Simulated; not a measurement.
Cubic phases of I with oxygen, each at its own equilibrium volume: I (bcc, 35.98 Å³/atom, 37³ k-points), IO (rock salt, 19.01 Å³/atom, 35³ k-points), I2O3 (cubic X2O3 (oxygen-deficient fluorite), 16.76 Å³/atom, 20³ k-points), I2O5 (cubic X2O5, 11.64 Å³/atom, 20³ k-points), IO3 (ReO3, 15.19 Å³/atom, 28³ k-points).

Cubic X2O3: space group Pn-3m, simple cubic cell, positions in fractions of the edge: X (0.25 0.25 0.25), (0.75 0.75 0.25), (0.75 0.25 0.75), (0.25 0.75 0.75); O (0.5 0 0), (0 0.5 0), (0 0 0.5), (0.5 0.5 0), (0.5 0 0.5), (0 0.5 0.5). Cubic X2O5: space group Pn-3m, simple cubic cell, positions in fractions of the edge: X (0 0 0), (0.5 0.5 0), (0.5 0 0.5), (0 0.5 0.5); O (0.5 0 0), (0 0.5 0), (0 0 0.5), (0.5 0.5 0.5), (0.75 0.75 0.25), (0.75 0.25 0.75), (0.25 0.75 0.75), (0.75 0.25 0.25), (0.25 0.75 0.25), (0.25 0.25 0.75).

Method: PBE, plane waves, PAW datasets (generated soft set 1).

Settings: cutoff 420 eV; no spin polarisation; Fermi–Dirac smearing of 0.061 eV.

Between I and IO3, which of these phases are stable against splitting into two others of the list?

None.

```
phase  E − best mixture (meV/atom)  best mixture
   IO                          608       I + IO3
 I2O3                          164       I + IO3
 I2O5                          785       I + IO3
```

Only these cubic types compete here, and oxygen gas is not among them; real oxides often take other structures and magnetic states.

Model structures, not the usual forms at ambient conditions (metastable or hypothetical): I (bcc type), IO (rock salt type), I2O3 (cubic X2O3 (oxygen-deficient fluorite) type), I2O5 (cubic X2O5 type), IO3 (ReO3 type). Spin polarisation is left out, and a magnetic state may lie lower for IO.
